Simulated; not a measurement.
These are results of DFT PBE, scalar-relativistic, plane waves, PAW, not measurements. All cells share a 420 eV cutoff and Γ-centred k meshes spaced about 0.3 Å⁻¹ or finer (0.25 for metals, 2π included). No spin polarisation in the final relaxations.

These are static total energies at zero pressure. All come from trial cells, and lower structures may exist.

Question: Which of these relaxed structures of SiB5C is the lowest in energy?
1.

```cif
data_structure
_symmetry_space_group_name_H-M 'C2/m'
_symmetry_Int_Tables_number 12
_cell_length_a 8.5543
_cell_length_b 6.1098
_cell_length_c 5.2710
_cell_angle_alpha 90.000
_cell_angle_beta 115.832
_cell_angle_gamma 90.000
_cell_volume 247.96
loop_
_atom_site_label
_atom_site_type_symbol
_atom_site_symmetry_multiplicity
_atom_site_Wyckoff_symbol
_atom_site_fract_x
_atom_site_fract_y
_atom_site_fract_z
_atom_site_occupancy
Si1 Si 4 i 0.89713 0.50000 0.58856 1
B1 B 8 j 0.66875 0.65433 0.98413 1
B2 B 4 i 0.51353 0.50000 0.67542 1
B3 B 8 j 0.94535 0.77157 0.81430 1
C1 C 4 i 0.67762 0.50000 0.26750 1
```

2.

```cif
data_structure
_symmetry_space_group_name_H-M 'C2/m'
_symmetry_Int_Tables_number 12
_cell_length_a 9.0825
_cell_length_b 5.7208
_cell_length_c 5.9509
_cell_angle_alpha 90.000
_cell_angle_beta 124.635
_cell_angle_gamma 90.000
_cell_volume 254.41
loop_
_atom_site_label
_atom_site_type_symbol
_atom_site_symmetry_multiplicity
_atom_site_Wyckoff_symbol
_atom_site_fract_x
_atom_site_fract_y
_atom_site_fract_z
_atom_site_occupancy
Si1 Si 4 i 0.99768 0.00000 0.68251 1
B1 B 8 j 0.18063 0.83033 0.02789 1
B2 B 4 i 0.72545 0.50000 0.32198 1
B3 B 8 j 0.92847 0.27398 0.81754 1
C1 C 4 i 0.86512 0.50000 0.63890 1
```

3.

```cif
data_structure
_symmetry_space_group_name_H-M 'C2/m'
_symmetry_Int_Tables_number 12
_cell_length_a 8.6566
_cell_length_b 6.1987
_cell_length_c 5.0059
_cell_angle_alpha 90.000
_cell_angle_beta 112.614
_cell_angle_gamma 90.000
_cell_volume 247.97
loop_
_atom_site_label
_atom_site_type_symbol
_atom_site_symmetry_multiplicity
_atom_site_Wyckoff_symbol
_atom_site_fract_x
_atom_site_fract_y
_atom_site_fract_z
_atom_site_occupancy
Si1 Si 4 i 0.40355 0.00000 0.60326 1
B1 B 8 j 0.17063 0.15374 0.98594 1
B2 B 4 i 0.18082 0.00000 0.28862 1
B3 B 8 j 0.45326 0.27599 0.81133 1
C1 C 4 i 0.00835 0.00000 0.66748 1
```

Answer: 1. It has space group C2/m (No. 12); the next, 2, with space group C2/m (No. 12), lies 139 meV/atom higher. Counting B or Si atoms around C (for each partner element, those within 1.25 times its shortest distance or 1.15 times the sum of covalent radii, where it is the nearest in units of that sum or under 1.3), the lowest has C 6 and the next has C 3. The lowest holds Si–Si pairs (shortest 2.32 Å) and B–B bonds in all directions (shortest 1.76 Å); the next holds Si–Si pairs (shortest 2.20 Å) and B–B nets (shortest 1.74 Å).

For metals, differences of a few meV/atom aren't resolved. Cells relaxed within their symmetry can be saddle points. Some structure types and database cells were kept out of the candidates from the start, so a known form may be missing.

Cost: 6 of the runs behind this (PBE cell relaxation; inputs of 14 atoms) took 60 s to 5 min of wall time each (median 2.1 min), on one thread of Intel Xeon at 2.5 GHz (Skylake/Cascade Lake). Launch command: `dft run input.yaml --threads 1 --pin off --max-ram 2560MiB --backend cpu --events-out ev --progress --plain --runs-dir out`. The hosts were shared with other jobs. The program was a development build.
